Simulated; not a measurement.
Input

```yaml
crystal:
  lattice:
    - [3.3087903349, 0.0, 0.0]
    - [0.0, 3.3087903349, 0.0]
    - [0.0, 0.0, 3.3087903349]
  atoms:
    - { symbol: Bi, position: [0.0, 0.0, 0.0] }
hamiltonian:
  xc: rpbe
  pseudopotentials:
    kind: paw
    paw:
      Bi: "pseudopotentials/Bi.paw"
basis:
  ecutwfc: 420
  fft_grid_basis: typed
kpoints:
  mp_grid: { grid: [16, 16, 16], shift: [0, 0, 0] }
magnetization:
  spin_polarized: false
scf:
  occupations: { method: fermi_dirac, width: 0.1 }
```

Terminal output

```
Engine: dft, x86_64-unknown-linux-gnu
Pseudopotentials: kind: paw
Pseudopotential: Bi, paw, valence charge 15, recommended cutoff 420 eV (normal) 
Functional definition: RPBE
  parameter kappa = 0.804
  parameter beta = 0.06672455060314922
  exchange = rpbe_x(kappa = kappa, mu = beta*pi^2/3)
  correlation = pbe_c(beta = beta)
Crystal: 1 atoms, lattice volume = 36.225 Å³
Basis set: ecut = 420 eV, 739 PW (Γ)
Bands: 12, of which v1, the nominal top of the filled ones, is band 8 counted from 1 (7 counted from 0)
Symmetry: 48 space group operations
Space group: Pm-3m (ITA 221), of the structure as read, at distance tolerance 3.3e-5 Å
k-points: 165 of 4096
Non-local potential: Bi, projectors of the file, l = 0: 2, l = 1: 2, l = 2: 2, l = 3: 2
PAW form: soft (Blöchl's): semilocal exchange-correlation on the pseudo side does not see the compensation charge
PAW frozen core: Bi, regenerated for the run's functional, and the local potential with it (the file was generated under x = pbe(κ = 0.804, μ = 0.2195149727645171), c = pbe(β = 0.06672455060314922))
PAW one-centre angular grid: Bi, 590 points (default); XC on 64 Gauss nodes
Initial density: superposition of atomic densities (neutral atoms: chi_scale 0, normalization atom), corrected by the library's trained network
Initial wavefunctions: pseudopotential atomic-orbital guess
Functional: x = rpbe, c = pbe(β = 0.06672455060314922)
SCF iter   1: F=—  HF=-12412.072230 eV  |F-HF|=—  |Δ(HF+E_count)|=         —  Δρ=1.42e-3  dr2=4.80e-4  ethr=1.77e-3  ⟨swp⟩=5.4  Hψ=11342  notcnv=0
SCF iter   2: F=—  HF=-12412.071664 eV  |F-HF|=—  |Δ(HF+E_count)|=   5.66e-4  Δρ=5.11e-4  dr2=8.27e-5  ethr=3.20e-6  ⟨swp⟩=2.1  Hψ=4517  notcnv=0
SCF iter   3: F=—  HF=-12412.071749 eV  |F-HF|=—  |Δ(HF+E_count)|=   8.49e-5  Δρ=2.21e-4  dr2=1.50e-5  ethr=5.52e-7  ⟨swp⟩=1.9  Hψ=2211  notcnv=0
iter 4 did not close the SCF: its close was put off for the readings that it lacked (scf_convergence_deferred on its scf_iter line)
SCF iter   4: F=-12412.071764 eV  HF=-12412.071764 eV  |F-HF|=1.35e-7  |Δ(HF+E_count)|=   1.49e-5  Δρ=1.25e-5  dr2=3.27e-8  ethr=9.99e-8  ⟨swp⟩=2.9  Hψ=3180  notcnv=0
iter 5 did not close the SCF: its close was put off for the readings that it lacked (scf_convergence_deferred on its scf_iter line)
SCF iter   5: F=-12412.071764 eV  HF=-12412.071764 eV  |F-HF|=6.09e-9  |Δ(HF+E_count)|=   1.64e-7  Δρ=6.93e-6  dr2=1.10e-8  ethr=2.18e-10  ⟨swp⟩=2.0  Hψ=3233  notcnv=0
SCF iter   6: F=-12412.071764 eV  HF=-12412.071764 eV  |F-HF|=6.80e-10  |Δ(HF+E_count)|=   1.23e-9  Δρ=1.73e-6  dr2=7.02e-10  ethr=7.36e-11  ⟨swp⟩=1.0  Hψ=5770  notcnv=0
SCF 1 converged in 6 iterations: F = -12412.071764 eV  dr2 = 7.02e-10
SCF converged after 6 iterations
Free energy (F): -12412.071764 eV
Harris-Foulkes:  -12412.071764 eV  (|F-HF|=6.80e-10)
Internal energy: -12412.049958 eV  (E = F + TS)
E sigma→0 (E₀):  -12412.060861 eV
Entropy (-TS):   -0.021806 eV (-21.806 meV/atom)
Fermi energy:    9.376417 eV
--- Per-component energies (eV) ---
  E_band       = -113.857724
  E_kinetic    = 301.305030
  E_local      = -1562.623401  (includes V_loc(G=0)·N_el)
  E_nonlocal   = 559.508073
  E_hartree    = 508.563026
  E_xc         = -150.949298
  E_vxc        = -143.364836  (∫ρ·V_xc dr)
  E_paw        = -10678.790289  (= ΣΔE_a)
  E_vpaw       = -285.809290  (= ΣTr[D̂ρ^β])
  E_aug_tail   = -0.000409  (compensation charges beyond the density's cutoff)
  E_ewald      = -1389.120582
  E_core_change = 0.057892  (= ΣΔE_core)
  E_smearing   = -0.021806  (= −TS)
  E_closure    = -0.000000  (closes the sum)
  Σ components = -12412.071764   (vs F -12412.071764, Δ=0.00e0)
```

Timing: the run behind this took 1.2 s on 2 threads (processor not recorded). The program was a development build.
